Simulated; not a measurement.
An input:

```yaml
crystal:
  lattice:
    - [4.9553948694, 0.0, 0.0]
    - [0.0, 4.9553948694, 0.0]
    - [0.0, 0.0, 4.9553948694]
  atoms:
    - { symbol: Zn, position: [0.0, 0.0, 0.0] }
    - { symbol: Zn, position: [0.5, 0.5, 0.5] }
    - { symbol: Zn, position: [0.25, 0.0, 0.5] }
    - { symbol: Zn, position: [0.75, 0.0, 0.5] }
    - { symbol: Zn, position: [0.5, 0.25, 0.0] }
    - { symbol: Zn, position: [0.5, 0.75, 0.0] }
    - { symbol: Zn, position: [0.0, 0.5, 0.25] }
    - { symbol: Zn, position: [0.0, 0.5, 0.75] }
hamiltonian:
  xc: lda
  pseudopotentials:
    kind: paw
    paw:
      Zn: "pseudopotentials/Zn.paw"
basis:
  ecutwfc: 420
  fft_grid_basis: typed
kpoints:
  mp_grid: { grid: [5, 5, 5], shift: [0, 0, 0] }
magnetization:
  spin_polarized: false
scf:
  occupations: { method: fermi_dirac, width: 0.1 }
relax:
  max_steps: 60
  f_tol: 0.01
  cell: {}
```

Output

```
Warning: the record states the generating functional pbe (its physics header spells it `PBE`), which answers neither for hamiltonian.xc's functional nor for the lda family's — results may be inconsistent (PPs are generated against a specific XC)
Engine: dft, x86_64-unknown-linux-gnu
Pseudopotentials: kind: paw
Pseudopotential: Zn, paw, valence charge 12, recommended cutoff 420 eV (normal) 
Functional definition: SPW92
  exchange = slater_x
  correlation = pw_c
Crystal: 8 atoms, lattice volume = 121.684 Å³
Basis set: ecut = 420 eV, 2373 PW (Γ)
Bands: 58, of which v1, the nominal top of the filled ones, is band 48 counted from 1 (47 counted from 0)
Symmetry: 48 space group operations
Space group: Pm-3n (ITA 223), of the structure as read, at distance tolerance 5.0e-5 Å
k-points: 10 of 125
Non-local potential: Zn, projectors of the file, l = 0: 2, l = 1: 2, l = 2: 3, l = 3: 1
PAW form: soft (Blöchl's): semilocal exchange-correlation on the pseudo side does not see the compensation charge
PAW frozen core: Zn, regenerated for the run's functional, and the local potential with it (the file was generated under x = pbe(κ = 0.804, μ = 0.2195149727645171), c = pbe(β = 0.06672455060314922))
PAW one-centre angular grid: Zn, 590 points (default); XC on 64 Gauss nodes
Initial density: superposition of atomic densities (neutral atoms: chi_scale 0, normalization atom), corrected by the library's trained network
Initial wavefunctions: pseudopotential atomic-orbital guess
Functional: x = slater, c = lda
SCF iter   1: F=—  HF=-25969.345684 eV  |F-HF|=—  |Δ(HF+E_count)|=         —  Δρ=5.32e-3  dr2=1.37e-2  ethr=1.77e-3  ⟨swp⟩=7.7  Hψ=2412  notcnv=0  defer=2
SCF iter   2: F=—  HF=-25969.344096 eV  |F-HF|=—  |Δ(HF+E_count)|=   1.59e-3  Δρ=1.75e-3  dr2=3.06e-3  ethr=1.43e-5  ⟨swp⟩=2.0  Hψ=1108  notcnv=0  defer=4
SCF iter   3: F=—  HF=-25969.343458 eV  |F-HF|=—  |Δ(HF+E_count)|=   6.38e-4  Δρ=1.55e-3  dr2=1.54e-3  ethr=3.19e-6  ⟨swp⟩=2.0  Hψ=972  notcnv=0  defer=4
SCF iter   4: F=—  HF=-25969.343245 eV  |F-HF|=—  |Δ(HF+E_count)|=   2.13e-4  Δρ=2.04e-4  dr2=5.04e-5  ethr=1.60e-6  ⟨swp⟩=3.0  Hψ=1059  notcnv=0  defer=4
SCF iter   5: F=—  HF=-25969.343237 eV  |F-HF|=—  |Δ(HF+E_count)|=   7.79e-6  Δρ=1.35e-4  dr2=1.14e-5  ethr=5.25e-8  ⟨swp⟩=2.0  Hψ=1023  notcnv=0  defer=4
SCF iter   6: F=—  HF=-25969.343230 eV  |F-HF|=—  |Δ(HF+E_count)|=   7.14e-6  Δρ=3.12e-5  dr2=6.55e-7  ethr=1.18e-8  ⟨swp⟩=2.0  Hψ=1039  notcnv=0  defer=4
SCF iter   7: F=—  HF=-25969.343230 eV  |F-HF|=—  |Δ(HF+E_count)|=   3.27e-7  Δρ=1.30e-5  dr2=1.63e-7  ethr=1.04e-10  ⟨swp⟩=4.9  Hψ=2417  notcnv=0
SCF iter   8: F=-25969.343230 eV  HF=-25969.343230 eV  |F-HF|=1.08e-8  |Δ(HF+E_count)|=   6.34e-8  Δρ=3.67e-6  dr2=1.68e-8  ethr=1.04e-10  ⟨swp⟩=4.1  Hψ=2069  notcnv=0
SCF 1 converged in 8 iterations: F = -25969.343230 eV  dr2 = 1.68e-8
...
SCF iter   6: F=—  HF=-25969.689873 eV  |F-HF|=—  |Δ(HF+E_count)|=  9.42e-10  Δρ=7.50e-7  dr2=3.30e-10  ethr=1.00e-12  ⟨swp⟩=5.9  Hψ=2774  notcnv=0
SCF iter   7: F=-25969.689873 eV  HF=-25969.689873 eV  |F-HF|=2.18e-11  |Δ(HF+E_count)|=  2.00e-10  Δρ=2.43e-7  dr2=2.42e-11  ethr=1.00e-12  ⟨swp⟩=4.0  Hψ=2972  notcnv=0
SCF 5 converged in 7 iterations: F = -25969.689873 eV  dr2 = 2.42e-11
relax step   5: F+E_penalty+E_count = -25969.68987265 eV  Δ(F+E_penalty+E_count) = +4.213e-3 eV  max|allowed force component| = 1.183e-16 eV/Å  Δτ_max = 0.0000 Å  P = -0.028 GPa  Ω = 109.366 Å³  stress off target by 2.76e-2 GPa  SCF on the basis re-selected at this cell (its energy is not comparable with the rows above)  (7 SCF iters)
basis re-selected at this cell: Δ(F+E_penalty+E_count) = +4.213e-3 eV, ΔP = -0.031 GPa vs the last step (what re-selecting the basis moved, of the pressure what is left beyond the Pulay correction that the steps carried, after the strain that the cell walked since its last selection, with what the two solves' SCF thresholds leave and, on support functions, any second-order correction that the steps lacked; it is no measure of the basis error at this ecutwfc). The dense FFT grid was sized anew with the basis: this SCF ran on 32×32×32 points, the steps before it on 36×36×36, so part of this shift can come from that change (see relax.cell in the input reference). This SCF's stress stands 2.76e-2 GPa from its target on what of the cell is left free (relax.cell.stress_tol is 5.00e-2 GPa) and its largest allowed force component is 1.18e-16 eV/Å (relax.f_tol is 1.00e-2 eV/Å): within both
SCF converged after 7 iterations
Free energy (F): -25969.689873 eV
Harris-Foulkes:  -25969.689873 eV  (|F-HF|=2.18e-11)
Internal energy: -25969.627267 eV  (E = F + TS)
E sigma→0 (E₀):  -25969.658570 eV
Entropy (-TS):   -0.062605 eV (-7.826 meV/atom)
Fermi energy:    12.317716 eV
--- Per-component energies (eV) ---
  E_band       = 480.501541
  E_kinetic    = 1060.842757
  E_local      = -11761.521203  (includes V_loc(G=0)·N_el)
  E_nonlocal   = 4902.890654
  E_hartree    = 4927.344514
  E_xc         = -1094.949956
  E_vxc        = -441.412045  (∫ρ·V_xc dr)
  E_paw        = -14020.603892  (= ΣΔE_a)
  E_vpaw       = -3134.984638  (= ΣTr[D̂ρ^β])
  E_aug_tail   = -0.003037  (compensation charges beyond the density's cutoff)
  E_ewald      = -9996.084236
  E_core_change = 12.457131  (= ΣΔE_core)
  E_smearing   = -0.062605  (= −TS)
  E_closure    = 0.000000  (closes the sum)
  Σ components = -25969.689873   (vs F -25969.689873, Δ=0.00e0)
--- Forces (eV/Å), atoms counted from 1 ---
  atom   1  Zn     0.00000000     0.00000000     0.00000000
  atom   2  Zn     0.00000000    -0.00000000     0.00000000
  atom   3  Zn     0.00000000     0.00000000     0.00000000
  atom   4  Zn    -0.00000000    -0.00000000    -0.00000000
  atom   5  Zn    -0.00000000     0.00000000     0.00000000
  atom   6  Zn     0.00000000     0.00000000    -0.00000000
  atom   7  Zn     0.00000000     0.00000000    -0.00000000
  atom   8  Zn    -0.00000000    -0.00000000     0.00000000
  max |Σ_I F_I| component: 3.70e-17 eV/Å
--- Stress (GPa, compression-positive) ---
       -0.027642       0.000000      -0.000000
        0.000000      -0.027642      -0.000000
       -0.000000      -0.000000      -0.027642
  P = ⅓ Tr σ = -0.0276 GPa (-0.276 kbar)
--- Relaxed structure (4 steps of the walk, 4 accepted, 1 SCFs on fresh bases) ---
  F+E_penalty+E_count = -25969.68987265 eV   max|allowed force component| = 1.183e-16 eV/Å   (the final SCF, on the basis selected at the relaxed cell)
  cell:  # Å, volume = 109.3657 Å³
    - [4.782192690075792, 1.2197556314452497e-33, -2.086424106419505e-33]
    - [1.2197556314452497e-33, 4.782192690075792, 0.0]
    - [-2.343214765671137e-33, 0.0, 4.782192690075792]
  atoms:
    - { symbol: Zn, position: [6.682000663307753e-34, -1.987799046158198e-34, 4.2104093849379357e-35] }
    - { symbol: Zn, position: [0.5, 0.5, 0.5] }
    - { symbol: Zn, position: [0.25, 4.0039373862534796e-34, 0.5] }
    - { symbol: Zn, position: [0.7500000000000001, 4.327815031248705e-34, 0.5] }
    - { symbol: Zn, position: [0.5, 0.25, -5.182042319923615e-35] }
    - { symbol: Zn, position: [0.5, 0.7500000000000001, 2.5910211599618074e-35] }
    - { symbol: Zn, position: [-1.1234505810771898e-34, 0.5, 0.25] }
    - { symbol: Zn, position: [-7.34797407082919e-35, 0.5, 0.7500000000000001] }
```

Time and hardware: the run behind this (8 atoms in its input) took 20 s of wall time on 2 threads (processor not recorded). The program was a development build.
